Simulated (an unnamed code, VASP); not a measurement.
# Cross-check of InGa26N27 (In_Ga) between VASP and the unnamed code

Wanted: the spread between two codes on one cell, functional and k mesh. The cell is taken from a series of runs on this material, whose earlier steps may have relaxed, scaled, displaced or heated it; both programs get it as it stands.

Main program and level: unnamed code; plane waves, with VASP 6.6.1 beside it; r2SCAN.

## 1. Set-up

The cell holds 54 atoms: 26 Ga, 27 N and 1 In. Its edges and angles: a = 9.542 Å, b = 9.542 Å, c = 9.542 Å, α = 60.0°, β = 60.0°, γ = 60.0°. It derives from GaN (GaN (F-43m)). Nearest the centre at fractional (0.333, 0.667, 0.667): In54 at 0.00 Å, N44 at 2.09 Å, N41 at 2.09 Å, N43 at 2.10 Å, N35 at 2.10 Å, Ga13 at 3.21 Å, Ga23 at 3.21 Å, Ga15 at 3.21 Å. The cell carries charge +1.

Structure file:

```cif
data_structure
_symmetry_space_group_name_H-M 'P 1'
_symmetry_Int_Tables_number 1
_cell_length_a 9.5421
_cell_length_b 9.5421
_cell_length_c 9.5421
_cell_angle_alpha 60.000
_cell_angle_beta 60.000
_cell_angle_gamma 60.000
_cell_volume 614.35
loop_
_atom_site_label
_atom_site_type_symbol
_atom_site_fract_x
_atom_site_fract_y
_atom_site_fract_z
_atom_site_occupancy
Ga1 Ga 0.99985 0.00062 0.99972 1
Ga2 Ga 0.99986 0.00058 0.33297 1
Ga3 Ga 0.99702 0.00377 0.66618 1
Ga4 Ga 0.99987 0.33387 0.99967 1
Ga5 Ga 0.99993 0.33392 0.33303 1
Ga6 Ga 0.99994 0.33398 0.66618 1
Ga7 Ga 0.99707 0.66705 0.00287 1
Ga8 Ga 0.99994 0.66707 0.33308 1
Ga9 Ga 0.99671 0.66719 0.66631 1
Ga10 Ga 0.33337 0.00052 0.99960 1
Ga11 Ga 0.33319 0.00369 0.33005 1
Ga12 Ga 0.33330 0.00348 0.66637 1
Ga13 Ga 0.33320 0.33098 0.00275 1
Ga14 Ga 0.33306 0.33397 0.33306 1
Ga15 Ga 0.33323 0.33080 0.66631 1
Ga16 Ga 0.33331 0.66727 0.00257 1
Ga17 Ga 0.33323 0.66719 0.32988 1
Ga18 Ga 0.66654 0.00062 0.99971 1
Ga19 Ga 0.66657 0.00063 0.33298 1
Ga20 Ga 0.66645 0.00056 0.66644 1
Ga21 Ga 0.66658 0.33388 0.99973 1
Ga22 Ga 0.66653 0.33389 0.33300 1
Ga23 Ga 0.66961 0.33114 0.66622 1
Ga24 Ga 0.66647 0.66732 0.99965 1
Ga25 Ga 0.66964 0.66707 0.33026 1
Ga26 Ga 0.66941 0.66729 0.66641 1
N27 N 0.08316 0.08381 0.08287 1
N28 N 0.08305 0.08385 0.41629 1
N29 N 0.08303 0.08383 0.74949 1
N30 N 0.08305 0.41723 0.08291 1
N31 N 0.08296 0.41718 0.41624 1
N32 N 0.08299 0.41722 0.74951 1
N33 N 0.08303 0.75043 0.08288 1
N34 N 0.08299 0.75045 0.41628 1
N35 N 0.06348 0.75695 0.75597 1
N36 N 0.41687 0.08336 0.08238 1
N37 N 0.41622 0.08383 0.41629 1
N38 N 0.41677 0.08330 0.75003 1
N39 N 0.41622 0.41724 0.08288 1
N40 N 0.41624 0.41721 0.41626 1
N41 N 0.42253 0.39809 0.75590 1
N42 N 0.41678 0.75098 0.08233 1
N43 N 0.42255 0.75689 0.39704 1
N44 N 0.42242 0.75671 0.75574 1
N45 N 0.74965 0.08385 0.08291 1
N46 N 0.74963 0.08382 0.41639 1
N47 N 0.74905 0.08341 0.75014 1
N48 N 0.74963 0.41732 0.08288 1
N49 N 0.74965 0.41725 0.41631 1
N50 N 0.74960 0.41726 0.74950 1
N51 N 0.74907 0.75109 0.08244 1
N52 N 0.74960 0.75044 0.41632 1
N53 N 0.74899 0.75101 0.75007 1
In54 In 0.33312 0.66728 0.66634 1
```

## 2. The unnamed code: single point, r2SCAN

The unnamed code runs on its PAW soft_1 files.

A single point takes one fixed geometry, so differences don't come from the geometry; what else differs is listed under the comparison.

input.yaml reads:

```yaml
crystal:
  checkpoint: "../qp1_M1.relax.run"
  host: checkpoint
total_charge: 1
basis:
  ecutwfc: 500
  xc_grid: 2
hamiltonian:
  xc: r2scan
  pseudopotentials: { kind: paw, paw: { folder: soft_1 } }
kpoints:
  mp_grid: { grid: [2, 2, 2], shift: [0.5, 0.5, 0.5] }
magnetization:
  spin_polarized: true
  initial_magnetization: 1
  spin_locking: { lock_magnetization: hard }
scf:
  occupations: { method: fixed }
  max_iter: 100
output:
  forces: true
  eigenvalues: true
  charged_corrections:
    epsilon: 6.0
    static_epsilon: 10.56
    defect_position: [0.333333, 0.666667, 0.666667]
  eigenstates: { localisation: true }
  populations: true
  efg: {}
  band_densities: [{ bands: [v1, v1] }, { bands: [c1, c1] }]
  write_density: true
  write_potential: true
  volumetric_format: npy
checkpoint:
  read: "../qp1_M1.relax.run"
  write: "../qp1_M1.point.run"
  compress: false
  write_wavefunctions: false
  write_every: 100000
```

Started as:

```sh
$ dft run input.yaml --threads 4 --pin off --max-ram 7536MiB --backend cpu --events-out ev --progress --plain --runs-dir out
```

Numbers of over 12 decimals in the logs are rounded to 6 here.

Output:

```text
Warning: This run holds its total moment fixed (magnetization.spin_locking.lock_magnetization: hard) and mixes its density by anderson or broyden (scf.mixing.algorithm, typed or taken by auto). Slabs with a fixed moment have converged under broyden above another state at the same moment, at the default mixing steps and at smaller ones, and under scf.lower_state_search: standard, light or off a state that such a mixer [...]
crystal.checkpoint: the structure is that of <dir>, a `relax` run, at its step 7: its result, under r2scan at a charge of 1 e; 54 atoms read, 0 with a starting moment; crystal.structure_sha256 for this input is
In: output.efg is read without spin–orbit coupling, which moves field gradients at and beside such atoms by some per cent and up to a factor of two; PAW files take it under magnetization.noncollinear and magnetization.spin_orbit
Engine: dft, aarch64-unknown-linux-gnu
Pseudopotentials: kind: paw
Pseudopotential: Ga, paw, valence charge 13, recommended cutoff 500 eV (meta_gga), soft_1/Ga.paw
Pseudopotential: N, paw, valence charge 5, recommended cutoff 500 eV (meta_gga), soft_1/N.paw
Pseudopotential: In, paw, valence charge 13, recommended cutoff 500 eV (meta_gga), soft_1/In.paw
Functional definition: r2SCAN
  parameter k0 = 0.174
  parameter k1 = 0.065
  parameter a1 = 4.9479
  exchange = r2scan_x(k0 = k0, k1 = k1, a1 = a1)
  correlation = r2scan_c
Crystal: 54 atoms, lattice volume = 614.353 Å³
Basis set: ecut = 500 eV, 15593 PW (Γ), exchange–correlation on 144×144×144 points (8 copies of the dense FFT grid, shifted against one another)
Bands: 297, of which v1, the nominal top of the filled ones, is band 243 counted from 1 (242 counted from 0)
Symmetry: 1 space group operations
Space group: P1 (ITA 1), of the structure as read, at distance tolerance 8.5e-5 Å
Magnetic group: BNS 1.1 (UNI 1), of the structure as read, at distance tolerance 8.5e-5 Å
k-points: 4 of 8 (time reversal used)
Non-local potential: Ga, projectors of the file, l = 0: 2, l = 1: 2, l = 2: 3, l = 3: 1
Non-local potential: N, projectors of the file, l = 0: 2, l = 1: 2, l = 2: 1
Non-local potential: In, projectors of the file, l = 0: 2, l = 1: 2, l = 2: 2, l = 3: 1
PAW form: soft (Blöchl's): semilocal exchange-correlation on the pseudo side does not see the compensation charge
PAW frozen core: Ga, regenerated for the run's functional (the file was generated under x = pbe(κ = 0.804, μ = 0.219515), c = pbe(β = 0.066725))
PAW frozen core: N, regenerated for the run's functional (the file was generated under x = pbe(κ = 0.804, μ = 0.219515), c = pbe(β = 0.066725))
PAW frozen core: In, regenerated for the run's functional (the file was generated under x = pbe(κ = 0.804, μ = 0.219515), c = pbe(β = 0.066725))
PAW one-centre angular grid: Ga, 590 points (default); XC on 160 Gauss nodes
PAW one-centre angular grid: N, 302 points (default); XC on 160 Gauss nodes
PAW one-centre angular grid: In, 590 points (default); XC on 160 Gauss nodes
Initial density: read from a saved state, or passed on in memory by an earlier SCF of this step, an earlier step, the calling program or the single point that the run made first
Stability of the state it starts from, as read at its close in the collinear treatment: not read, because the mixer in use, unlike msr1, does not test its closes by its own steps (another_mixer); its run was given moments
Starting moments: Σ|m| = 1 μB on 54 of 54 sites; this step starts from the density that it was given
Initial wavefunctions: those read from a saved state, or passed on in memory by an earlier step or the calling program
Functional: x = r2scan, c = r2scan; τ floored in thin density (d = 2e-4 eV/Å³)
SCF iter   1: F=—  HF=-114591.572215 eV  |F-HF|=—  |Δ(HF+E_count)|=         —  Δρ=1.01e-6 (↑9.88e-7 ↓1.01e-6)  dr2=2.03e-8  dr2_τ=8.91e-11  dr2_m=1.22e-11  M=1.000 μB ∫|m|=1.246 μB  β_m=1.20  ethr=1.32e-11  ⟨swp⟩=3.0  Hψ=5850  notcnv=0
preconditioner: auto → Resta (q_TF=auto, 2.623 Å⁻¹)  ε∞=4.6  [insulator: Δε(μ)=0.019 eV  Ē_g=17.462 eV  n_scr=168 (ndim 8)  ℏωp=33.0 eV  f_vac=0.001  ε∞_Penn≈4.6]
spin=Collinear: Resta preconditioning applied to the charge; magnetization (m = ρ↑ − ρ↓) channel mixes plain (no charge-response kernel on spin).
[...]
k-point 2 ↑: bands = [... 239 lower, 8.9300, 9.0835, 9.2306, 9.3172, 13.3774, 13.7845, 13.9584, 14.4642, ... 50 higher]
  k-point 3 ↓: bands = [... 239 lower, 8.9828, 9.1734, 9.2614, 9.4200, 13.4276, 13.7902, 13.9952, 14.4994, ... 50 higher]
--- Löwdin populations: 54 sites ---
  site symbol       q [e]    m [muB]
     0     Ga     12.1488    -0.0051
     1      N      5.7866     0.0351
     2     Ga     12.1487    -0.0051
     3      N      5.7878     0.0325
     4     Ga     12.1525    -0.0075
     5      N      5.7872     0.0347
     6     Ga     12.1487    -0.0050
     7      N      5.7879     0.0320
     8     Ga     12.1513    -0.0046
     9      N      5.7886     0.0283
    10     Ga     12.1514    -0.0050
    11      N      5.7872     0.0345
    12     Ga     12.1526    -0.0075
    13      N      5.7872     0.0348
    14     Ga     12.1515    -0.0050
    15      N      5.7871     0.0350
    16     Ga     12.1523    -0.0073
    17      N      5.8043     0.0797
    18     Ga     12.1411    -0.0069
    19      N      5.7860     0.0543
    20     Ga     12.1524    -0.0069
    21      N      5.7874     0.0342
    22     Ga     12.1523    -0.0061
    23      N      5.7880     0.0470
[...]
46     Ga     12.1525    -0.0070
    47      N      5.7873     0.0345
    48     Ga     12.1411    -0.0072
    49      N      5.7839     0.0614
    50     Ga     12.1525    -0.0071
    51      N      5.7872     0.0346
    52     Ga     12.1522    -0.0061
    53      N      5.7873     0.0497
  spilling = 0.001656 (of n_electrons = 485.000000)
--- Band densities, each state counted as filled ---
  window                                       electrons  max residual (eV)  cut levels
  bands: [v1, v1]                    1.000000 + 1.000000             1.0e-5           0
  bands: [c1, c1]                    1.000000 + 1.000000             1.1e-5           0
```

Run time: 2.1 min. Hardware: 4 threads of Arm Neoverse V1, shared host; peak memory 4.8 GiB.

## 3. VASP: single point, r2SCAN

The same cell, functional and mesh now go to VASP, with its own data sets.

Lines of VASP's logs that name or quote its potential files are left out.

INCAR reads:

```
SYSTEM = InGa26N27
PREC = Accurate
ENCUT = 580
EDIFF = 1E-06
NELM = 200
ISMEAR = 0
SIGMA = 0.01
LREAL = Auto
ALGO = Normal
METAGGA = R2SCAN
LASPH = .TRUE.
NELECT = 485
NBANDS = 281
ISPIN = 2
MAGMOM = 0 0 0 0 0 0 0 0 0 0 0 0 0 0 0 0 0 0 0 0 0 0 0 0 0 0 0.03 0.02 0.03 0.02 0.02 0.03 0.03 0.03 0.06 0.04 0.03 0.04 0.03 0.02 0.05 0.04 0.05 0.04 0.02 0.03 0.05 0.03 0.02 0.03 0.05 0.03 0.04 0
LORBIT = 11
LWAVE = .FALSE.
LCHARG = .FALSE.
ISIF = 2
ISYM = 0
NUPDOWN = 1
GGA_COMPAT = .FALSE.
LMIXTAU = .TRUE.
```

POSCAR reads:

```
InGa26N27
1.0
    0.0000000000      6.7472908298      6.7472908298
    6.7472908298      0.0000000000      6.7472908298
    6.7472908298      6.7472908298      0.0000000000
Ga N In
26 27 1
Direct
    0.9998480600      0.0006224895      0.9997154494
    0.9998638547      0.0005770216      0.3329745114
    0.9970200753      0.0037737991      0.6661835207
    0.9998696069      0.3338745468      0.9996737329
    0.9999259373      0.3339231340      0.3330292840
    0.9999369008      0.3339778365      0.6661785054
    0.9970710903      0.6670483385      0.0028673972
    0.9999382172      0.6670696042      0.3330804378
    0.9967070944      0.6671921207      0.6663087633
    0.3333665667      0.0005158636      0.9995975426
    0.3331863105      0.0036898873      0.3300531690
    0.3333015078      0.0034824494      0.6663748062
    0.3331959358      0.3309797780      0.0027547924
    0.3330627249      0.3339671299      0.3330644801
    0.3332275875      0.3307972207      0.6663066300
    0.3333112279      0.6672665878      0.0025673749
    0.3332277727      0.6671903709      0.3298790790
    0.6665439217      0.0006193416      0.9997113907
    0.6665730707      0.0006298818      0.3329776736
    0.6664507684      0.0005602663      0.6664350109
    0.6665761610      0.3338760751      0.9997309744
    0.6665340570      0.3338893068      0.3329950628
    0.6696084115      0.3311389341      0.6662170288
    0.6664653224      0.6673163129      0.9996526861
    0.6696374001      0.6670721895      0.3302647473
    0.6694136477      0.6672920765      0.6664090726
    0.0831557080      0.0838057897      0.0828741972
    0.0830458501      0.0838456192      0.4162931286
    0.0830255676      0.0838305935      0.7494882017
    0.0830504243      0.4172325206      0.0829053690
    0.0829648401      0.4171819157      0.4162403027
    0.0829858097      0.4172195873      0.7495113654
    0.0830326254      0.7504305468      0.0828840347
    0.0829900431      0.7504497005      0.4162774257
    0.0634784844      0.7569471495      0.7559726350
    0.4168688150      0.0833589652      0.0823782090
    0.4162201422      0.0838270277      0.4162929880
    0.4167662590      0.0832982441      0.7500321589
    0.4162224248      0.4172410979      0.0828809772
    0.4162360330      0.4172117600      0.4162635296
    0.4225264275      0.3980863823      0.7559020604
    0.4167763188      0.7509805798      0.0823308274
    0.4225457344      0.7568948757      0.3970425957
    0.4224241977      0.7567090674      0.7557446126
    0.7496497794      0.0838517174      0.0829108276
    0.7496280598      0.0838171045      0.4163886632
    0.7490505391      0.0834071749      0.7501427316
    0.7496314466      0.4173207866      0.0828812952
    0.7496452464      0.4172462128      0.4163085743
    0.7495981231      0.4172611740      0.7494987854
    0.7490666208      0.7510876419      0.0824426494
    0.7495974330      0.7504398240      0.4163185364
    0.7489931190      0.7510122870      0.7500719114
    0.3331217323      0.6672814263      0.6663409158
```

KPOINTS reads:

```
Points of the shifted mesh
8
Reciprocal
 0.2500000000  0.2500000000  0.2500000000 1
 0.2500000000  0.2500000000  0.7500000000 1
 0.2500000000  0.7500000000  0.2500000000 1
 0.2500000000  0.7500000000  0.7500000000 1
 0.7500000000  0.2500000000  0.2500000000 1
 0.7500000000  0.2500000000  0.7500000000 1
 0.7500000000  0.7500000000  0.2500000000 1
 0.7500000000  0.7500000000  0.7500000000 1
```

The projector-augmented-wave data sets are Ga_d, N and In_d (PBE family, release 64).

Started as:

```sh
$ export OMP_NUM_THREADS=3
$ mpirun -np 1 vasp_std
```

Output:

```text
[banner, memory and clock lines left out]
running    1 mpi-ranks, on    1 nodes
[...]
Offloading initialized ...    1 GPUs detected
[...]
|                                                                             |
|               ----> ADVICE to this user running VASP <----                  |
|                                                                             |
|     You enforced a specific xc type in the INCAR file but a different       |
|     [... a line on the potential file left out ...]
|     I HOPE YOU KNOW WHAT YOU ARE DOING!                                     |
|                                                                             |

 LDA part: xc-table for (None), standard interpolation
 POSCAR, INCAR and KPOINTS ok, starting setup
[...]
entering main loop
       N       E                     dE             d eps       ncg     rms          rms(c)
DAV:   1     0.967121087195E+04    0.96712E+04   -0.18850E+05  9192   0.352E+03
DAV:   2     0.197527393881E+04   -0.76959E+04   -0.73343E+04  8992   0.103E+03
DAV:   3    -0.326756112662E+03   -0.23020E+04   -0.21754E+04 10480   0.361E+02
DAV:   4    -0.689869700331E+03   -0.36311E+03   -0.35136E+03  9944   0.141E+02
DAV:   5    -0.737067550234E+03   -0.47198E+02   -0.46633E+02 14984   0.499E+01BRMIX: very serious problems
 the old and the new charge density differ
 old charge density:   486.00000 new  485.00000
    0.387E+01
DAV:   6    -0.601272085527E+03    0.13580E+03   -0.14773E+02 13904   0.635E+01    0.147E+01
DAV:   7    -0.605457028429E+03   -0.41849E+01   -0.47243E+01 10136   0.151E+01    0.991E+00
DAV:   8    -0.605741413973E+03   -0.28439E+00   -0.38707E+00 10856   0.181E+01    0.369E+00
DAV:   9    -0.605822713515E+03   -0.81300E-01   -0.11829E+00 10856   0.100E+01    0.135E+00
[...]
DAV:  24    -0.605834724073E+03   -0.23376E-05   -0.28448E-05 10112   0.272E-02    0.402E-03
DAV:  25    -0.605834720472E+03    0.36004E-05   -0.19694E-06  6008   0.911E-03    0.864E-03
DAV:  26    -0.605834721318E+03   -0.84524E-06   -0.37721E-06  7568   0.197E-02
   1 F= -.60583472E+03 E0= -.60583385E+03  d E =-.174664E-02  mag=     1.0000
```

Parts of OUTCAR (step 3):

```text
  FREE ENERGIE OF THE ION-ELECTRON SYSTEM (eV)
  ---------------------------------------------------
  free  energy   TOTEN  =      -605.8347213176 eV

  energy  without entropy=     -605.8329746728  energy(sigma->0) =     -605.83384800

 magnetization (x)
# of ion       s       p       d       tot
------------------------------------------
    1       -0.002  -0.001   0.003   0.001
    2       -0.002  -0.001   0.004   0.001
    3       -0.003  -0.001   0.006   0.002
    4       -0.002  -0.001   0.003   0.001
    5       -0.002  -0.001   0.003   0.001
    6       -0.002  -0.001   0.003   0.001
    7       -0.003  -0.001   0.006   0.002
    8       -0.002  -0.001   0.003   0.001
    9       -0.002  -0.001   0.005   0.001
   10       -0.002  -0.002   0.005   0.001
   11       -0.002  -0.001   0.005   0.002
   12       -0.002  -0.001   0.005   0.002
   13       -0.002  -0.001   0.005   0.002
[...]
--------------------------------------------------
tot         -0.033   0.764   0.123   0.854

[... 1 further part left out ...]
```

The cell is charged against a uniform background.

The run ends at a pressure of 0.70 GPa, with forces up to 0.054 eV/Å.

## 4. Comparison

Known differences besides the potentials themselves: VASP starts from the moments at which the unnamed code ended; VASP keeps PBE cores, the unnamed code makes them for the functional; fixed occupations in the unnamed code, narrow Gaussian smearing in VASP; the cutoff is 500 eV in the unnamed code and 580 eV in VASP (PREC = Accurate, projectors in real space); site moments are counted in spheres of each program's own size. Total energies have different zeros and are not compared.

Both answers:

| quantity | unnamed code | VASP | difference |
| --- | --- | --- | --- |
| total moment, fixed by the input (μB) | 1.00 | 1.00 | 0.00 |
| moment on N35 (μB) | 0.06 | 0.05 | +0.01 |
| moment on N41 (μB) | 0.05 | 0.05 | 0.00 |
| moment on N43 (μB) | 0.05 | 0.05 | 0.00 |

The largest component of a force difference here is 34 meV/Å. The cell carries a charge of +1 e against a uniform background, so its pressure also hangs on how the neutralising background is counted, and in a defect's cell a gap may be the spacing between its levels.

## 5. Outcome

```json
{"difference in moment on N35 (single point, r2SCAN)": "0.0060 μB", "r.m.s. force difference (single point, r2SCAN)": "9.5 meV/Å"}
```

In words: The r.m.s. force difference is 9.5 meV/Å (single point, r2SCAN), within the 12 meV/Å picked in this series as the mark of a large difference. How closely two codes agree says nothing of how well the functional describes the real material.

[Lines on the potential files, build, host, timing and source positions are cut from VASP's logs without a mark.]

[Logs are printed without paths, hosts, clocks, repeated set-up lines and the standing remarks that a program may print on its own settings, such as how far it seeks lower states.]

[Hosts, paths, dates, database ids (printed as entryN), source tags and the programs' standing remarks are cut or masked in the printed files.]

[VASP runs that did not converge can be left out without a line of their own.]
